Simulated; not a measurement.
input.yaml

```yaml
crystal:
  lattice:
    - [5.6576821218, 0.0, 0.0]
    - [-2.8288410609, 4.899696444, 0.0]
    - [0.0, 0.0, 3.3084724671]
  atoms:
    - { symbol: Bi, position: [0.0, 1.0, 0.0] }
    - { symbol: Bi, position: [0.3333333333, 0.6666666667, 0.5] }
    - { symbol: Bi, position: [0.6666666667, 0.3333333333, 0.5] }
hamiltonian:
  xc: blyp
  pseudopotentials:
    kind: paw
    paw:
      Bi: "pseudopotentials/Bi.paw"
basis:
  ecutwfc: 420
  fft_grid_basis: typed
kpoints:
  mp_grid: { grid: [7, 7, 10], shift: [0, 0, 0] }
magnetization:
  spin_polarized: false
scf:
  occupations: { method: fermi_dirac, width: 0.1 }
  lower_state_search: "off"
output:
  stress: true
```

Terminal output

```
Engine: dft, aarch64-unknown-linux-gnu
Pseudopotentials: kind: paw
Pseudopotential: Bi, paw, valence charge 15, recommended cutoff 420 eV (normal) 
Functional definition: BLYP
  parameter beta = 0.0042
  parameter a = 0.04918
  parameter b = 0.132
  parameter c = 0.2533
  parameter d = 0.349
  exchange = b88_x(beta = beta)
  correlation = lyp_c(a = a, b = b, c = c, d = d)
Crystal: 3 atoms, lattice volume = 91.714 Å³
Basis set: ecut = 420 eV, 1811 PW (Γ), exchange–correlation on 80×80×48 points (8 copies of the dense FFT grid, shifted against one another)
Bands: 27, of which v1, the nominal top of the filled ones, is band 23 counted from 1 (22 counted from 0)
Symmetry: 24 space group operations
Space group: P6/mmm (ITA 191), of the structure as read, at distance tolerance 4.5e-5 Å
k-points: 48 of 490
Non-local potential: Bi, projectors of the file, l = 0: 2, l = 1: 2, l = 2: 2, l = 3: 2
PAW form: soft (Blöchl's): semilocal exchange-correlation on the pseudo side does not see the compensation charge
PAW frozen core: Bi, regenerated for the run's functional, and the local potential with it (the file was generated under x = pbe(κ = 0.804, μ = 0.2195149727645171), c = pbe(β = 0.06672455060314922))
PAW one-centre angular grid: Bi, 590 points (default); XC on 64 Gauss nodes
Initial density: superposition of atomic densities (neutral atoms: chi_scale 0, normalization atom), corrected by the library's trained network
Initial wavefunctions: pseudopotential atomic-orbital guess
Functional: x = b88, c = lyp
SCF iter   1: F=—  HF=-37274.924578 eV  |F-HF|=—  |Δ(HF+E_count)|=         —  Δρ=5.73e-3  dr2=2.77e-2  ethr=1.77e-3  ⟨swp⟩=6.1  Hψ=5925  notcnv=0
SCF iter   2: F=—  HF=-37274.922140 eV  |F-HF|=—  |Δ(HF+E_count)|=   2.44e-3  Δρ=3.66e-3  dr2=1.25e-2  ethr=6.16e-5  ⟨swp⟩=1.0  Hψ=1688  notcnv=0
SCF iter   3: F=—  HF=-37274.921257 eV  |F-HF|=—  |Δ(HF+E_count)|=   8.83e-4  Δρ=6.39e-4  dr2=4.82e-4  ethr=2.78e-5  ⟨swp⟩=2.0  Hψ=1504  notcnv=0
SCF iter   4: F=—  HF=-37274.921332 eV  |F-HF|=—  |Δ(HF+E_count)|=   7.49e-5  Δρ=1.60e-4  dr2=2.03e-5  ethr=1.07e-6  ⟨swp⟩=2.0  Hψ=2386  notcnv=0
SCF iter   5: F=—  HF=-37274.921325 eV  |F-HF|=—  |Δ(HF+E_count)|=   7.07e-6  Δρ=5.77e-5  dr2=3.45e-6  ethr=4.51e-8  ⟨swp⟩=2.0  Hψ=2211  notcnv=0
SCF iter   6: F=—  HF=-37274.921330 eV  |F-HF|=—  |Δ(HF+E_count)|=   4.86e-6  Δρ=1.88e-5  dr2=4.42e-7  ethr=7.67e-9  ⟨swp⟩=2.0  Hψ=1677  notcnv=0
SCF iter   7: F=-37274.921330 eV  HF=-37274.921330 eV  |F-HF|=7.24e-9  |Δ(HF+E_count)|=   3.33e-7  Δρ=4.56e-6  dr2=3.12e-8  ethr=2.22e-10  ⟨swp⟩=5.0  Hψ=5154  notcnv=0
SCF 1 converged in 7 iterations: F = -37274.921330 eV  dr2 = 3.12e-8
SCF converged after 7 iterations
Free energy (F): -37274.921330 eV
Harris-Foulkes:  -37274.921330 eV  (|F-HF|=7.24e-9)
Internal energy: -37274.848482 eV  (E = F + TS)
E sigma→0 (E₀):  -37274.884906 eV
Entropy (-TS):   -0.072849 eV (-24.283 meV/atom)
Fermi energy:    12.467826 eV
--- Per-component energies (eV) ---
  E_band       = -213.666674
  E_kinetic    = 912.413935
  E_local      = -4167.470686  (includes V_loc(G=0)·N_el)
  E_nonlocal   = 1668.192351
  E_hartree    = 1323.125297
  E_xc         = -448.760572
  E_vxc        = -426.722299  (∫ρ·V_xc dr)
  E_paw        = -32080.024726  (= ΣΔE_a)
  E_vpaw       = -846.334481  (= ΣTr[D̂ρ^β])
  E_aug_tail   = -0.001537  (compensation charges beyond the density's cutoff)
  E_ewald      = -4482.067895
  E_core_change = -0.254649  (= ΣΔE_core)
  E_smearing   = -0.072849  (= −TS)
  E_closure    = -0.000000  (closes the sum)
  Σ components = -37274.921330   (vs F -37274.921330, Δ=0.00e0)
--- Stress (GPa, compression-positive) ---
        6.621266      -0.000000       0.000000
       -0.000000       6.621266       0.000000
        0.000000       0.000000       7.988183
  P = ⅓ Tr σ = 7.0769 GPa (70.769 kbar)
```

Cost: the BLYP equation of state behind this (3 atoms in its input) took 3.5 s on 2 threads of Arm Neoverse V1. The host was shared, and the program was a development build.
